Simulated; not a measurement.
An ordered 4-atom cell of Ga2AsP on the zincblende lattice (R3m) at its r2SCAN geometry. One HSE06 run serves as the base. The settings are then varied one at a time, some on purpose to values that make no sense. Doubtful ones may also carry a cap on iterations. All numbers are computed, and spin polarisation is off unless an edit sets a moment.

Base input:
```yaml
crystal:
  lattice:
    - [1.9649260703, 1.1344505956, 6.4199613415]
    - [-1.9649260703, 1.1344505956, 6.4199613415]
    - [0.0, -2.2689011913, 6.4199613415]
  atoms:
    - { symbol: P, position: [-5.05146e-05, -5.05146e-05, -5.05146e-05] }
    - { symbol: As, position: [0.5001237222, 0.5001237222, 0.5001237222] }
    - { symbol: Ga, position: [0.6273892173, 0.6273892173, 0.6273892173] }
    - { symbol: Ga, position: [0.1225375751, 0.1225375751, 0.1225375751] }
kpoints:
  mp_grid: { grid: [4, 4, 4] }
hamiltonian:
  xc: hse06
scf:
  occupations: { method: fixed }
  n_extra_bands: 5
output:
  forces: true
  stress: true
  eigenvalues: true
```

Base results:
```
Basis set: ecut = 420 eV, 1701 PW (Γ), FFT grids on a1−a3, a2−a3, a3
Symmetry: 6 space group operations
Space group: R3m (ITA 160)
k-points: 13 of 64 (time reversal used)
Exchange kernel: α = 0.2500, screened, ω = 0.2079 Å⁻¹, Wigner–Seitz truncation, v(0) = 1034.3941 eV·Å³, q-mesh 4×4×4
hybrid SCF converged: 2 outer / 14 inner (+4 warm-up)
Free energy (F): -13182.035539 eV
Fermi energy:    7.304627 eV
--- Forces (eV/Å), atoms counted from 1 ---
  atom   1  P       0.00000      0.00000    -0.00315
  atom   2  As      0.00000      0.00000      0.01656
  atom   3  Ga      0.00000      0.00000    -0.00509
  atom   4  Ga      0.00000      0.00000    -0.00825
--- Stress (GPa, compression-positive) ---
        1.142052       0.000000       0.000000
        0.000000       1.142052       0.000000
        0.000000       0.000000       0.152249
  P = ⅓ Tr σ = 0.8121 GPa (8.121 kbar)
```
The gap over this mesh is 1.893 eV.

Command: `dft run input.yaml --threads 4 --pin off --max-ram 3686MiB --backend cpu --events-out ev --progress --plain --runs-dir out`. It took 42 s on 4 threads of Arm Neoverse N1, on a shared host, load about 0.4 per core; peak host memory 1.6 GiB.

Question: These lines are set or replaced. What follows?
```yaml
basis:
  ecutwfc: 500
```

Answer: 2135 plane waves in place of 1701. The free energy moves by -1.9 meV an atom, the mean stress by 0.0 GPa and the gap on the mesh by +0.001 eV (to 1.894). The base cutoff was converged to that degree.
Lines that differ from the base's log, and the results:
```
Basis set: ecut = 500 eV, 2135 PW (Γ), FFT grids on a1−a3, a2−a3, a3
hybrid SCF converged: 2 outer / 13 inner (+4 warm-up)
Free energy (F): -13182.043063 eV
Fermi energy:    7.303934 eV
--- Forces (eV/Å), atoms counted from 1 ---
  atom   1  P       0.00000      0.00000    -0.00331
  atom   2  As      0.00000      0.00000      0.01668
  atom   3  Ga      0.00000      0.00000    -0.00466
  atom   4  Ga      0.00000      0.00000    -0.00866
--- Stress (GPa, compression-positive) ---
        1.147929       0.000000       0.000000
        0.000000       1.147929       0.000000
        0.000000       0.000000       0.157938
  P = ⅓ Tr σ = 0.8179 GPa (8.179 kbar)
--- Band table (eV; the first three rows and the last of 13) ---
  k-point 0: bands = […, 0.0093, 5.8971, 5.8971, 7.2157, 7.3039, 7.3039, 9.1979, 9.4470, 11.8209, 11.8209, …]
  k-point 1: bands = […, 0.3521, 3.1999, 3.6599, 5.2325, 6.0408, 6.1018, 10.4445, 10.9019, 11.7425, 13.4993, …]
  k-point 2: bands = […, 0.4357, 0.6027, 3.6628, 3.8321, 4.7626, 5.2620, 10.0718, 10.5177, 12.9468, 13.0006, …]
  k-point 12: bands = […, 2.7966, 3.0949, 6.1604, 6.1604, 6.8261, 6.8261, 9.6262, 10.1164, 12.5458, 12.5458, …]
```

Question: The input is altered as follows. How does the run end?
```yaml
hamiltonian:
  xc: { exchange: pbe, correlation: pbe, exx: { coeff: 0.35, omega: 0.3 } }
```

Answer: That is 35 % exact exchange, screened with ω = 0.3 1/Å, against HSE06's 25 % screened at 0.208 1/Å. The mean stress moves by -0.3 GPa and the gap on the mesh by +0.119 eV (to 2.013). Totals of different functionals aren't comparable.
Lines that differ from the base's log, and the results:
```
Exchange kernel: α = 0.3500, screened, ω = 0.3000 Å⁻¹, Wigner–Seitz truncation, v(0) = 502.4811 eV·Å³, q-mesh 4×4×4
hybrid SCF converged: 3 outer / 17 inner (+4 warm-up)
Free energy (F): -13183.161061 eV
Fermi energy:    7.254530 eV
--- Forces (eV/Å), atoms counted from 1 ---
  atom   1  P       0.00000      0.00000    -0.00248
  atom   2  As      0.00000      0.00000      0.01251
  atom   3  Ga      0.00000      0.00000    -0.01134
  atom   4  Ga      0.00000      0.00000      0.00131
--- Stress (GPa, compression-positive) ---
        0.790423       0.000000       0.000000
        0.000000       0.790423       0.000000
        0.000000       0.000000      -0.189738
  P = ⅓ Tr σ = 0.4637 GPa (4.637 kbar)
--- Band table (eV; the first three rows and the last of 13) ---
  k-point 0: bands = […, -0.1233, 5.8336, 5.8336, 7.1625, 7.2545, 7.2545, 9.2672, 9.5366, 11.8619, 11.8619, …]
  k-point 1: bands = […, 0.2268, 3.1163, 3.5942, 5.1612, 5.9871, 6.0438, 10.4721, 10.9420, 11.8009, 13.5552, …]
  k-point 2: bands = […, 0.3117, 0.4801, 3.5835, 3.7611, 4.6865, 5.1952, 10.0843, 10.5287, 13.0008, 13.0507, …]
  k-point 12: bands = […, 2.7191, 3.0196, 6.0988, 6.0988, 6.7762, 6.7762, 9.6833, 10.1849, 12.5933, 12.5933, …]
```

Question: These lines are set or replaced. What follows?
```yaml
hamiltonian:
  xc: { exchange: pbe, correlation: pbe, exx: { coeff: 0.1, omega: 0.1 } }
```

Answer: That is 10 % exact exchange, screened with ω = 0.1 1/Å, against HSE06's 25 % screened at 0.208 1/Å. The mean stress moves by +1.1 GPa and the gap on the mesh by -0.439 eV (to 1.454). Totals of different functionals aren't comparable. The program warns that on this mesh the truncation of the exchange isn't bounded, so part of the change can be an error of the mesh.
```
Exchange kernel: α = 0.1000, screened, ω = 0.1000 Å⁻¹, Wigner–Seitz truncation, v(0) = 3372.9246 eV·Å³, q-mesh 4×4×4
hybrid SCF converged: 2 outer / 12 inner (+4 warm-up)
Free energy (F): -13180.305329 eV
Fermi energy:    7.511663 eV
--- Forces (eV/Å), atoms counted from 1 ---
  atom   1  P       0.00000      0.00000    -0.00546
  atom   2  As      0.00000      0.00000      0.02582
  atom   3  Ga      0.00000      0.00000      0.01153
  atom   4  Ga      0.00000      0.00000    -0.03189
--- Stress (GPa, compression-positive) ---
        2.227165       0.000000       0.000000
        0.000000       2.227165       0.000000
        0.000000       0.000000       1.179897
  P = ⅓ Tr σ = 1.8781 GPa (18.781 kbar)
--- Band table (eV; the first three rows and the last of 13) ---
  k-point 0: bands = […, 0.5228, 6.1601, 6.1601, 7.4186, 7.5117, 7.5117, 8.9661, 9.2183, 11.6267, 11.6267, …]
  k-point 1: bands = […, 0.8325, 3.5508, 3.9579, 5.5201, 6.2631, 6.3469, 10.2809, 10.7221, 11.5304, 13.2500, …]
  k-point 2: bands = […, 0.9085, 1.0705, 3.9974, 4.1458, 5.0705, 5.5458, 9.9386, 10.3905, 12.7005, 12.7622, …]
  k-point 12: bands = […, 3.1384, 3.4272, 6.4101, 6.4101, 7.0449, 7.0449, 9.4217, 9.8979, 12.3238, 12.3238, …]
```

The runs are scalar-relativistic, without spin-orbit coupling.

The program warns that its thresholds are loose for a hybrid's stress.
